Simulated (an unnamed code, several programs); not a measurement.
SrCd2Se3 as one 6-atom ordering (I4/mmm) on the rocksalt lattice, relaxed with r2SCAN in the unnamed code (plane waves, PAW): space group I4/mmm (No. 139), tetragonal; conventional cell a = 4.223 Å, c = 17.310 Å, 25.72 Å³ an atom. Sr has 6 Se at 2.99–3.03 Å; Se has 5 Cd at 2.72–2.99 Å and 1 Sr at 3.03 Å; Cd has 6 Se at 2.72–2.99 Å; Se has 2 Cd at 2.91 Å and 4 Sr at 2.99 Å. The cell was then scaled with its shape and fractional coordinates held, which makes it stiffer than a relaxed compression. Simulation only: spin-unpolarised, and no claim that this is the phase found in nature.

```csv
V (Å³/atom),E (meV/atom)
24.181,18.59
25.724,0.00
26.496,3.95
27.268,14.95
```

Task: Pass a cubic E = c₀ + c₁u + c₂u² + c₃u³, with u = V − 25.917 Å³, through these points.

Result: c₀ = 0.25, c₁ = +2.634, c₂ = 6.759, c₃ = -0.4859 (meV and Å³).

Task: Where is the minimum, and what bulk modulus follows?

Result: dE/du = 0 at u = -0.191, so V₀ = 25.73 Å³. B = V₀ d²E/dV² = 25.73 × (2c₂ + 6c₃u) = 25.73 × 14.074 = 362 meV/Å³, and 1 meV/Å³ is 0.16022 GPa: 58 GPa. A third-order Birch-Murnaghan fit to all five points gives 25.72 Å³ and 57 GPa.

Task: Predict the energy and the pressure at the withheld volume, 24.952 Å³.

Result: With u = -0.965: E ≈ 4.44 meV and P = −dE/dV ≈ +1.89 GPa. The run gives 4.37 meV and, from its stress, +1.87 GPa.

Run times: 5 of the runs behind this (r2SCAN single point; inputs of 6 atoms) took 29 to 33 s of wall time each (median 32 s), on 2 threads of Arm Neoverse V1. Launch command: `dft run input.yaml --threads 2 --pin off --max-ram 3686MiB --backend cpu --events-out ev --progress --plain --runs-dir out`. The hosts were shared, and the unnamed code was a development build.
